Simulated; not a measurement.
## Bi started on a Zr site in cubic perovskite BaZrO3, 40 atoms, charge 0

All numbers come from an electronic-structure code (PAW, plane waves, no spin–orbit coupling) at the single k point (¼, ¼, ¼) without its symmetry partners. The atoms were relaxed with PBEsol in a fixed cell; other functionals are single points on those atoms unless said otherwise. The valence top and gap of the host come from its small cell on a dense mesh, with the band extrema sought between the mesh points, lined up by the mean potential, PBEsol gap 3.17 eV, r²SCAN gap 3.78 eV.

Relaxed structure:

```
Ba Bi Zr O
1.0
     8.36196    0.00000    0.00000
     0.00000    8.36196    0.00000
     0.00000    0.00000    8.36196
Ba Bi Zr O
8 1 7 24
Direct
  0.00069 0.99985 0.99928
  0.99586 0.99799 0.50593
  0.99820 0.50517 0.99584
  0.99417 0.50326 0.50112
  0.50624 0.99631 0.99788
  0.50230 0.99423 0.50334
  0.50450 0.50156 0.99321
  0.49977 0.49985 0.49976
  0.25017 0.24981 0.24954
  0.25020 0.24976 0.74955
  0.25021 0.74977 0.24958
  0.25021 0.74977 0.74957
  0.75019 0.24974 0.24957
  0.75020 0.24975 0.74957
  0.75019 0.74975 0.24957
  0.75019 0.74979 0.74955
  0.27357 0.21740 0.99078
  0.22698 0.28213 0.50829
  0.24305 0.77645 0.99901
  0.25741 0.72323 0.50010
  0.72841 0.25895 0.99891
  0.77204 0.24078 0.50020
  0.75626 0.73963 0.99920
  0.74428 0.75999 0.49989
  0.99150 0.28002 0.22477
  0.99965 0.23956 0.77039
  0.99960 0.72343 0.25494
  0.99992 0.75892 0.74286
  0.50891 0.21957 0.27440
  0.50075 0.26009 0.72857
  0.50087 0.77628 0.24404
  0.50049 0.74059 0.75626
  0.22035 0.99096 0.27972
  0.25846 0.99907 0.72195
  0.28018 0.50863 0.21945
  0.24196 0.50046 0.77711
  0.77601 0.99921 0.23902
  0.74063 0.99939 0.75892
  0.72447 0.50040 0.26003
  0.75980 0.50016 0.74020
```

Chemical potentials μ are those of reference phases of the elements at zero temperature by the same functional (the usual solids, diamond for C, grey Sn, and the molecules H2, N2, O2, F2, Cl2, Br2 and S8).

```csv
functional,E(defect) − E(host) − Σ nμ + q·E_VBM (eV),monopole (eV),alignment (eV),formation energy at E_F = VBM (eV),moment (μB),"wall time, shared host"
PBEsol,8.18,0.00,0.00,8.18,1.0,33 s on NVIDIA H100 (relaxation)
r²SCAN,9.06,0.00,0.00,9.06,1.0,64 s on 4 threads of EPYC 7R13
```

r²SCAN one-electron levels near the gap (the ten most localised at most), from the host's valence top:

| level (eV) | spin | filling | atoms sharing it | element of the atom with most weight |
| --- | --- | --- | --- | --- |
| -0.29 | up | 1.00 | 22.1 | spread |
| -0.25 | up | 1.00 | 22.2 | spread |
| -0.16 | up | 1.00 | 17.4 | spread |
| -0.15 | up | 1.00 | 20.6 | spread |
| -0.15 | up | 1.00 | 21.4 | spread |
| -0.14 | down | 1.00 | 21.9 | spread |
| -0.13 | down | 1.00 | 22.3 | spread |
| -0.13 | down | 1.00 | 24.0 | spread |
| 1.69 | up | 1.00 | 7.8 | Bi |
| 2.30 | down | 0.00 | 7.9 | Bi |

All elements are taken at their own reference at once; growth conditions shift these energies, within the limits that competing phases set.

The ideal cubic host may itself distort, and that gain is in these energies.

One k point and a cell of this size can leave errors of several tenths of an eV in such numbers.
